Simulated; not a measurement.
Put Cd₂I₃ in P4/mmm (No. 123): Cd on 2f; I on 1b, 1d and 1a.

Theory: DFT PBE, scalar-relativistic, plane waves, PAW. Cutoff 420 eV, Γ-centred mesh, Gaussian smearing, no spin polarisation.

Formation energies are uncorrected and refer to the elements' standard structures at the same level.

Problem. Give the relaxed lattice parameters and positions.

Solution.

Space group P4/mmm (No. 123). a = 6.085 Å, b = 6.085 Å, c = 6.103 Å, α = 90.00°, β = 90.00°, γ = 90.00°
| atom | site | symmetry | x | y | z |
| --- | --- | --- | --- | --- | --- |
| Cd | 2f | mmm. | 0.0000 | 0.5000 | 0.0000 |
| I | 1b | 4/mmm | 0.0000 | 0.0000 | 0.5000 |
| I | 1d | 4/mmm | 0.5000 | 0.5000 | 0.5000 |
| I | 1a | 4/mmm | 0.0000 | 0.0000 | 0.0000 |

Around Cd lie 2 I at 3.04 Å, 4 Cd at 4.30 Å and 8 I at 4.31 Å; I on its first site is surrounded by 2 I at 3.05 Å, 4 I at 4.30 Å and 8 Cd at 4.31 Å; I on its second site has 4 I at 4.30 Å and 8 Cd at 4.31 Å (long contacts); I on its third site has 4 Cd at 3.04 Å and 2 I at 3.05 Å. Another local minimum with the same sites may exist.

Problem. Where does its energy lie, and is it a metal?

Solution. The formation energy is +0.19 eV/atom and the gap on the 6×6×6 mesh of the 5-atom cell is 0 eV (a metal). A positive value: parting into the elements would lower its energy.

The last run used Gaussian smearing of 0.10 eV. These runs have no spin–orbit coupling, which can matter for I. An odd number of electrons in the primitive cell allows no gap without spin; a larger cell or a magnetic state could open one. The reference form of I is held partly by dispersion forces, which this level lacks. Symmetry constrained the relaxation, so the result can be a saddle point. Another cell of Cd2I3 relaxed alike, in P-3m1, lies 0.60 eV/atom lower, so this cell isn't the stable form at this level.

Wall-clock times with 5 atoms in the input, where recorded: PBE single point, 5.6 s; PBE cell relaxation (3 runs), 33 s to 2 min each. They ran on one thread of AMD EPYC 9R14 (Zen 4). Launch command: `dft run input.yaml --threads 1 --pin off --max-ram 2560MiB --backend cpu --events-out ev --progress --plain --runs-dir out`. The times give a sense of scale, and aren't a controlled comparison. The hosts were shared with other jobs. The program was a development build.
